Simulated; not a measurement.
Trial structures of DyBi: starts and ends

Theory: DFT PBE, scalar-relativistic, plane waves, PAW, and for the lanthanide a 4f-in-core norm-conserving potential. Settings: cutoff 630 eV, Γ-centred meshes spaced at most about 0.3 Å⁻¹, and about 0.25 Å⁻¹ or finer for metals (2π included), Gaussian smearing. No spin polarisation in the final relaxations.

Each guess was relaxed in cell and atoms at zero pressure, within the symmetry of its start. All energies are static (0 K, no zero-point motion). Coordination counts all near atoms (those within 1.25 times the shortest distance at each site; a plus sign parts nearer from farther groups).

```json
{"guess": "1", "made from": "NdHg type", "start group": "Pm-3m", "V start (Å³/atom)": "27.6", "end group": "Pm-3m (caesium chloride)", "V end (Å³/atom)": "29.3", "coordination at the end": "Dy 8+6, Bi 8+6", "gap on mesh (eV)": "0", "E over the lowest end (meV/atom)": "276"}
{"guess": "2", "made from": "HoAs type", "start group": "Fm-3m", "V start (Å³/atom)": "28.2", "end group": "Fm-3m (rock salt)", "V end (Å³/atom)": "31.6", "coordination at the end": "Dy 6, Bi 6", "gap on mesh (eV)": "0", "E over the lowest end (meV/atom)": "0"}
{"guess": "3", "made from": "random cell", "start group": "P6/mmm", "V start (Å³/atom)": "27.6", "end group": "P6/mmm", "V end (Å³/atom)": "33.6", "coordination at the end": "Dy 2+6, Bi 2+6", "gap on mesh (eV)": "0", "E over the lowest end (meV/atom)": "935"}
{"guess": "4", "made from": "YbPb type", "start group": "P4/mmm", "V start (Å³/atom)": "30.0", "end group": "?", "V end (Å³/atom)": "?", "coordination at the end": "?", "gap on mesh (eV)": "?", "E over the lowest end (meV/atom)": "?"}
```

Guess 4 as it starts:

```yaml
crystal:
  lattice:
    - [3.64646, 0.00000, 0.00000]
    - [0.00000, 3.64646, 0.00000]
    - [0.00000, 0.00000, 4.50579]
  atoms:
    - { symbol: Dy, position: [0.50000, 0.50000, 0.50000] }
    - { symbol: Bi, position: [0.00000, 0.00000, 0.00000] }
```

Question: Predict the end of this guess and its energy over the lowest end.

Answer: It ends in the tetragonally distorted caesium chloride type, space group P4/mmm (No. 123), with a = 3.850 Å, c = 3.943 Å, 29.2 Å³/atom and no gap. It lies 277 meV/atom over the lowest end, within the noise of guess 1 and below guess 3. Counting all near atoms, this end has Dy 8+6, Bi 8+6 and the lowest (guess 2) has Dy 6, Bi 6.

```xyz
2
Lattice="3.8501 0.0000 0.0000 0.0000 3.8501 0.0000 0.0000 0.0000 3.9427" Properties=species:S:1:pos:R:3 pbc="T T T"
Dy    1.9250    1.9250    1.9713
Bi    0.0000    0.0000    0.0000
```

Formation energies are uncorrected and refer to the elements' standard structures at the same level.

Question: Is the lowest end bound against the elements?

Answer: Yes: its formation energy is −0.88 eV/atom. It lies below the elements, which doesn't yet make it stable against other compounds or structures.

The k mesh leaves some 4 meV/atom of noise in the energy of each metallic cell. These runs have no spin–orbit coupling, which can matter for Bi. Cells relaxed within their symmetry can be saddle points. A lower structure may well exist outside this small set. Some types were kept out of the candidates beforehand, so the set may lack a known form.

The lanthanide is trivalent by construction, without f bands, f moments or other valences. The reference runs of the other elements, and any phases without the lanthanide, used 420 eV, which shifts energies against them by under 10 meV/atom. The lanthanide's reference is the lowest of its hcp, dhcp and fcc cells.

Cost: 4 of the runs behind this (PBE cell relaxation; inputs of 2 atoms) needed 63 s to 6 min of wall time each, on one thread of Intel Xeon at 2.7 GHz. Launch command: `dft run input.yaml --threads 1 --pin off --max-ram 2560MiB --backend cpu --events-out ev --progress --plain --runs-dir out`. The hosts were shared, and the program was a development build.
